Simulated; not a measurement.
Structure: a 10-atom cell of BaSrTi2O6 built on tetragonal BaTiO3 (relaxed group Pmm2), at its r2SCAN minimum. The symmetry is Pmm2 (No. 25, orthorhombic); a = 3.940 Å, b = 7.876 Å, c = 4.010 Å in the conventional setting, 12.44 Å³ an atom. Ba is surrounded by 12 O at 2.77–2.90 Å; Ti is surrounded by 6 O at 1.85–2.16 Å; O is surrounded by 2 Ti at 1.97 Å and 2 Sr at 2.69–2.85 Å and 2 Ba at 2.80–2.90 Å; O is surrounded by 2 Ti at 2.01 Å and 4 Ba at 2.77–2.85 Å; O is surrounded by 2 Ti at 1.85–2.16 Å and 2 Sr at 2.74 Å and 2 Ba at 2.84 Å; Sr is surrounded by 12 O at 2.69–2.91 Å; O is surrounded by 2 Ti at 1.94 Å and 4 Sr at 2.71–2.91 Å.

```cif
data_structure
_symmetry_space_group_name_H-M 'Pmm2'
_symmetry_Int_Tables_number 25
_cell_length_a 3.9395
_cell_length_b 7.8762
_cell_length_c 4.0104
_cell_angle_alpha 90.000
_cell_angle_beta 90.000
_cell_angle_gamma 90.000
_cell_volume 124.44
loop_
_atom_site_label
_atom_site_type_symbol
_atom_site_symmetry_multiplicity
_atom_site_Wyckoff_symbol
_atom_site_fract_x
_atom_site_fract_y
_atom_site_fract_z
_atom_site_occupancy
Ba1 Ba 1 c 0.50000 0.00000 0.41941 1
Ti1 Ti 2 g 0.00000 0.74494 0.90490 1
O1 O 2 h 0.50000 0.74242 0.93757 1
O2 O 1 a 0.00000 0.00000 0.93337 1
O3 O 2 g 0.00000 0.74090 0.44441 1
Sr1 Sr 1 d 0.50000 0.50000 0.40957 1
O4 O 1 b 0.00000 0.50000 0.94390 1
```

4 runs of the program on this cell differ in the functional (and in the settings that go with it). Levels are in eV from each run's valence top; v1 is the last filled band, c1 the first empty one.

Run A, mean stress 0.0 GPa (compression positive):
```
point     v2     v1    c1    c2
    Γ  -0.48  -0.46  2.26  2.58
    X  -0.97  -0.06  2.70  4.02
    S  -0.66  -0.48  3.26  3.32
```

Run B, mean stress +3.6 GPa (compression positive):
```
point     v2     v1    c1    c2
    Γ  -0.47  -0.45  1.89  2.22
    X  -0.93  -0.06  2.35  3.67
    S  -0.65  -0.48  2.92  2.97
```

Run C, mean stress -2.0 GPa (compression positive):
```
point     v2     v1    c1    c2
    Γ  -0.46  -0.44  4.08  4.41
    X  -1.01  -0.06  4.56  6.08
    S  -0.71  -0.51  5.19  5.24
```

Run D, mean stress -1.9 GPa (compression positive):
```
point     v2     v1    c1    c2
    Γ  -0.47  -0.45  3.34  3.65
    X  -1.02  -0.06  3.80  5.30
    S  -0.70  -0.50  4.43  4.48
```

Task: Match the runs to PBE, r2SCAN, HSE06, PBE0.

Result: A is r2SCAN, B is PBE, C is PBE0, D is HSE06. In order of the gap: PBE 1.89, r2SCAN 2.26, HSE06 3.34, PBE0 4.08 eV. The stress vanishes for r2SCAN, which relaxed the cell.

These are computed values for a spin-unpolarised cell that may be hypothetical; none is a measurement.

The runs are scalar-relativistic, without spin-orbit coupling.

The stress of a hybrid is loosely converged in these runs.

The meshes of the hybrids are coarse, so their gaps aren't converged to the digits shown.

Wall-clock times with 10 atoms in the input: PBE band structure, 29 s on 2 threads; r2SCAN single point, 32 s on 2 threads; PBE0 single point, 52 s on one NVIDIA H100 GPU, with 2 threads; HSE06 single point, 55 s on one NVIDIA H100 GPU, with 2 threads; PBE relaxation, 2.1 min on 2 threads; r2SCAN relaxation, 4.4 min on 2 threads. They ran on 2 threads of AMD EPYC 7R13 (Zen 3), plus one NVIDIA H100 GPU for 2 of the runs. Launch command of the longest: `dft run input.yaml --threads 2 --pin off --max-ram 29491MiB --backend cpu --events-out ev --progress --plain --runs-dir out`. This isn't a like-for-like benchmark. The hosts were shared, so the times are rough. The program was a development build.
